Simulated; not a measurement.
Theory: DFT PBE, scalar-relativistic, plane waves, PAW. Cutoff 420 eV, Γ-centred meshes of about 0.25 Å⁻¹ or finer for metals and 0.3 Å⁻¹ for insulators (2π included), Gaussian smearing. These runs have no spin polarisation.

Temperature and zero-point effects are left out.

Two relaxed structures of AlRuN:

A.

```yaml
crystal:
  lattice:
    - [2.88639, 0.00000, 0.00000]
    - [-1.44320, 2.49969, 0.00000]
    - [0.00000, 0.00000, 9.08102]
  atoms:
    - { symbol: Al, position: [0.33333, 0.66667, 0.25287] }
    - { symbol: Al, position: [0.66667, 0.33333, 0.75287] }
    - { symbol: Ru, position: [0.00000, 0.00000, 0.97394] }
    - { symbol: Ru, position: [0.00000, 0.00000, 0.47394] }
    - { symbol: N, position: [0.66667, 0.33333, 0.11783] }
    - { symbol: N, position: [0.33333, 0.66667, 0.61783] }
```

B.

```yaml
crystal:
  lattice:
    - [2.77286, 0.00000, 0.00000]
    - [0.00000, 2.77286, 0.00000]
    - [0.00000, 0.00000, 4.24472]
  atoms:
    - { symbol: Al, position: [0.00000, 0.00000, 0.00000] }
    - { symbol: Ru, position: [0.50000, 0.50000, 0.50000] }
    - { symbol: N, position: [0.50000, 0.50000, 0.00000] }
```

Question: Which form is favoured at zero pressure, and by what margin per atom?

Answer: A is lower, by 74 meV/atom. A has space group P6_3mc (No. 186), 10.9 Å³/atom and a gap of 0.19 eV on its mesh; B has space group P4/mmm (No. 123), 10.9 Å³/atom and no gap. Counting N atoms around Al and Ru (those within 1.25 times the shortest such distance or 1.15 times the sum of covalent radii, 1.27 where that leaves under three), A has Al 3, Ru 3 and B has Al 4, Ru 2. In A, Al is surrounded by 3 N at 2.07 Å, 3 Ru at 2.61 Å, 6 Al at 2.89 Å and 3 Ru at 3.03 Å; Ru is surrounded by 3 N at 2.12 Å, 3 Al at 2.61 Å, 6 Ru at 2.89 Å and 3 Al at 3.03 Å; around N lie 3 Al at 2.07 Å and 3 Ru at 2.12 Å. In B, Al has 4 N at 1.96 Å, 4 Al at 2.77 Å and 8 Ru at 2.89 Å; Ru is surrounded by 2 N at 2.12 Å, 4 Ru at 2.77 Å and 8 Al at 2.89 Å; N has 4 Al at 1.96 Å and 2 Ru at 2.12 Å. Both come from trial cells of a structure search.

Kohn–Sham gaps at this level usually fall short of measured ones. Trial moments fell under 0.15 μB along the way in P6_3mc and P4/mmm; another start might hold them. Small gaps are read on the mesh alone, and bands can cross between its points. With atoms moved at random, A and B came back.

Wall times, where recorded: PBE cell relaxation (4 runs, 3 to 6 atoms), 9.7 to 51 s each on one thread; PBE phonon run, 4.1 min on 3 threads. They ran on Intel Xeon 6975P-C (Granite Rapids). Launch command of the longest: `dft run input.yaml --threads 3 --pin off --max-ram 7680MiB --backend cpu --events-out ev --progress --plain --runs-dir out`. The times give a sense of scale, and aren't a controlled comparison. The hosts were shared with other jobs. The program was a development build.
